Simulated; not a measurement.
Is this Hf₂ZrSe₆ structure a true minimum?

The structure comes from a generated guess, relaxed at this level; another structure or a mixture of phases may lie lower.

Theory: DFT PBE, scalar-relativistic, plane waves, PAW. Settings: cutoff 420 eV, Γ-centred mesh 6×6×6 on the computed 9-atom cell, Gaussian smearing of 0.02 eV; no spin polarisation.

The cell below (9 atoms, space group P-31m (No. 162)) is relaxed within its symmetry.

```xyz
9
Lattice="6.5499 0.0000 0.0000 -3.2749 5.6724 0.0000 0.0000 0.0000 6.9940" Properties=species:S:1:pos:R:3 pbc="T T T"
Zr    0.0000    0.0000    0.0000
Hf    3.2749    1.8908    0.0000
Hf    0.0000    3.7816    0.0000
Se    1.0989    1.9034    5.4161
Se   -2.1760    3.7689    5.4161
Se    4.3520    0.0000    5.4161
Se   -1.0989    1.9034    1.5779
Se    2.1760    3.7689    1.5779
Se    2.1979    0.0000    1.5779
```

For the test it was strained at random (σ = 1.5 % a component), the atoms were moved at random (σ = 0.05 Å), and all was relaxed again on a coarse 3×3×2 mesh (in the run’s order of axes) with 0.10 eV smearing, with no symmetry imposed.

No dispersion correction is applied, so the spacing and binding between layers, chains or molecules are poorly described. Spin–orbit coupling, which can matter for Hf, is left out.

Question: What happens?

Answer: It returns, within 1 meV/atom of the unmoved cell on that mesh and with the same symmetry when read at 0.1 Å (P-1 at 0.01 Å, so small strains and shifts remain). So it is stable against the distortions that fit this cell and that this random move excites. Modes that don't fit the cell aren't tested.

Wall time of the runs with 9 atoms in the input, where recorded: PBE single point, 3.4 s; PBE cell relaxation (2 runs), 30 to 42 s each. They ran on 4 threads of Intel Xeon Platinum 8375C (Ice Lake). Launch command: `dft run input.yaml --threads 4 --pin off --max-ram 8192MiB --backend cpu --events-out ev --progress --plain --runs-dir out`. This isn't a like-for-like benchmark. The hosts were shared, and the program was a development build.
